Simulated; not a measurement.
A crystal relaxed with r2SCAN in a PAW code has space group Cm (No. 8) and a = 14.246 Å, b = 3.564 Å, c = 8.858 Å, β = 99.4°.

| atom | site | x | y | z |
| --- | --- | --- | --- | --- |
| Xx | 2a | 0.1353 | 0.5000 | 0.4897 |
| Xx | 2a | 0.3628 | 0.0000 | 0.5082 |
| Xx | 2a | 0.0302 | 0.0000 | 0.8168 |
| Xx | 2a | 0.1878 | 0.5000 | 0.1407 |
| La | 2a | 0.3035 | 0.0000 | 0.8557 |
| La | 2a | 0.4602 | 0.5000 | 0.1949 |
| O | 2a | 0.1301 | 0.0000 | 0.2857 |
| O | 2a | 0.3156 | 0.5000 | 0.0293 |
| O | 2a | 0.3035 | 0.5000 | 0.3629 |
| O | 2a | 0.4794 | 0.0000 | 0.3674 |
| O | 2a | 0.0463 | 0.5000 | 0.6755 |
| O | 2a | 0.4899 | 0.0000 | 0.9934 |
| O | 2a | 0.1658 | 0.0000 | 0.9786 |
| O | 2a | 0.2125 | 0.0000 | 0.6018 |
| O | 2a | 0.3771 | 0.5000 | 0.6996 |

r2SCAN gives an indirect gap of 4.18 eV, from V₂ to Y₂; the least direct gap is 4.26 eV at Y₂. HSE06 gives an indirect gap of 5.22 eV, from V₂ to Y₂; the least direct gap is 5.30 eV at Y₂. Meshes: r2SCAN 8×8×4, HSE06 4×4×2. r2SCAN's ε∞ is 4.1, 4.2 and 4.2 along x, y and z.

**Question.** Which element is Xx?
A. Y
B. Lu
C. Sc

**Answer.** A. Xx is Y: a 15-atom cell of La₂Y₄O₉ built on the B-type structure (relaxed group Cm). Y has 7 O at 2.24–2.81 Å; Y has 7 O at 2.24–2.79 Å; Y has 6 O at 2.21–2.50 Å; Y has 7 O at 2.21–2.91 Å; La has 7 O at 2.34–2.73 Å; La has 6 O at 2.32–2.61 Å; O has 4 Y at 2.42–2.53 Å and 1 La at 2.42 Å; O has 1 Y at 2.21 Å and 3 La at 2.32–2.34 Å (further sites aren't listed).

No spin polarisation and no zero-point or thermal motion; the cell was built from a prototype and may be hypothetical.

The runs are scalar-relativistic, without spin-orbit coupling.

The meshes of the hybrids are coarse, so their gaps aren't converged to the digits shown.

For a response run the program warns that the ground state's bands aren't all converged, so ε∞ carries an extra error.

Timing: 7 timed runs behind this (inputs of 15 atoms) took 8.1 s to 3.7 min of wall time each (median 97 s), on one NVIDIA H100 GPU, with 2 threads of AMD EPYC 7R13 (Zen 3). Of these: r2SCAN single point, 22 s; r2SCAN relaxation, 50 s; HSE06 single point, 2 min. Each time covers all that its run computed. The hosts were shared, and the program was a development build.
